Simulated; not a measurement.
**ThSb, relaxed from a wurtzite start to space group P6_3/mmc (read at 0.02 Å)**

Method: PBE, scalar-relativistic; no spin polarisation; PAW, 420 eV, Γ-centred 8×8×6 mesh, 0.05 eV Gaussian smearing; PAW files: the program's generated set soft_2.

```cif
data_structure
_symmetry_space_group_name_H-M 'P6_3/mmc'
_symmetry_Int_Tables_number 194
_cell_length_a 5.4290
_cell_length_b 5.4290
_cell_length_c 6.2784
_cell_angle_alpha 90.000
_cell_angle_beta 90.000
_cell_angle_gamma 120.000
_cell_volume 160.26
loop_
_atom_site_label
_atom_site_type_symbol
_atom_site_symmetry_multiplicity
_atom_site_Wyckoff_symbol
_atom_site_fract_x
_atom_site_fract_y
_atom_site_fract_z
_atom_site_occupancy
Th1 Th 2 c 0.66667 0.33333 0.75000 1
Sb1 Sb 2 d 0.66667 0.33333 0.25000 1
```

The start was a prototype's sites filled with these elements. The Crystallography Open Database lists the compound in space group Fm-3m (rock salt), so this is a trial structure.

The cell above was scaled in volume, and shape and atoms were relaxed at each volume within its symmetry. Energies are counted from the cell above.

Cell and atoms are those of this level's equilibrium.

```json
{"V (Å³/atom)": "37.86", "ΔE (meV/atom)": "23.4", "P (GPa)": "3.6"}
{"V (Å³/atom)": "38.46", "ΔE (meV/atom)": "11.9", "P (GPa)": "2.5"}
{"V (Å³/atom)": "39.26", "ΔE (meV/atom)": "2.8", "P (GPa)": "1.2"}
{"V (Å³/atom)": "40.06", "ΔE (meV/atom)": "0.0", "P (GPa)": "0.0"}
{"V (Å³/atom)": "40.87", "ΔE (meV/atom)": "2.9", "P (GPa)": "-1.1"}
{"V (Å³/atom)": "41.67", "ΔE (meV/atom)": "10.9", "P (GPa)": "-2.1"}
{"V (Å³/atom)": "42.87", "ΔE (meV/atom)": "31.4", "P (GPa)": "-3.4"}
{"V (Å³/atom)": "44.07", "ΔE (meV/atom)": "?", "P (GPa)": "?"}
```

Question: Fill in the withheld row.

Answer: ΔE (meV/atom): 60.6, P (GPa): -4.4.

Question: What do the points give for the equilibrium volume, the bulk modulus and its pressure derivative (third-order Birch–Murnaghan)?

Answer: V0 = 40.04 Å³/atom, B0 = 57 GPa, B0′ = 4.5.

B0·V0 = 57.1 GPa × 40.04 Å³ = 14.26 eV/atom sets the scale: near the minimum ΔE ≈ ½ B0 V0 x², with x = V/V0 − 1, and a pressure of 0.6 GPa squeezes the volume by about 1 %. At the ends of the curve: x = −5.4 % predicts 21.1 meV/atom and the run gives 23.4; x = +10.1 % predicts 72.2 meV/atom and the run gives 60.6. The lopsidedness is anharmonic: atoms resist being pushed together more than being pulled apart.

Scalar-relativistic only: spin–orbit splittings of the heavy atoms' levels are missing. The run is a metal.

Wall times with 4 atoms in the input, where recorded: PBE fixed-volume relaxation (7 runs), 19 to 24 s each; PBE single point, 38 s. They ran on 2 threads of Arm Neoverse V2. Launch command: `dft run input.yaml --threads 2 --pin off --max-ram 3072MiB --backend cpu --events-out ev --progress --plain --runs-dir out`. Each time covers all that its run computed. The hosts were shared, and the program was a development build.
